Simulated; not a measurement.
In YbS (rock salt type) the Yb atom of the primitive cell, with all its periodic images, is moved by 0.06 Å along [111].

```xyz
2
Lattice="0.0000 2.8400 2.8400 2.8400 0.0000 2.8400 2.8400 2.8400 0.0000" Properties=species:S:1:pos:R:3 pbc="T T T"
Yb    0.0346    0.0346    0.0346
S     2.8400    2.8400    2.8400
```

Method: PBE0, plane waves, all-electron PAW datasets generated for the crystal, point nucleus.

Cutoff 340 eV; exchange singularity: Wigner-Seitz; k-mesh 4×4×4 Γ-centred; Fermi–Dirac smearing of 0.05 eV; no spin polarisation; no spin–orbit coupling.

Question: What force results?

Answer: The force on it along the displacement is -0.2042 eV/Å, a force constant of 3.40 eV/Å².

```json
{"atom": "Yb1", "Fx (eV/Å)": "-0.1179", "Fy (eV/Å)": "-0.1179", "Fz (eV/Å)": "-0.1179"}
{"atom": "S2", "Fx (eV/Å)": "0.1179", "Fy (eV/Å)": "0.1179", "Fz (eV/Å)": "0.1179"}
```

The k-mesh is modest, so these values aren't fully converged in k.
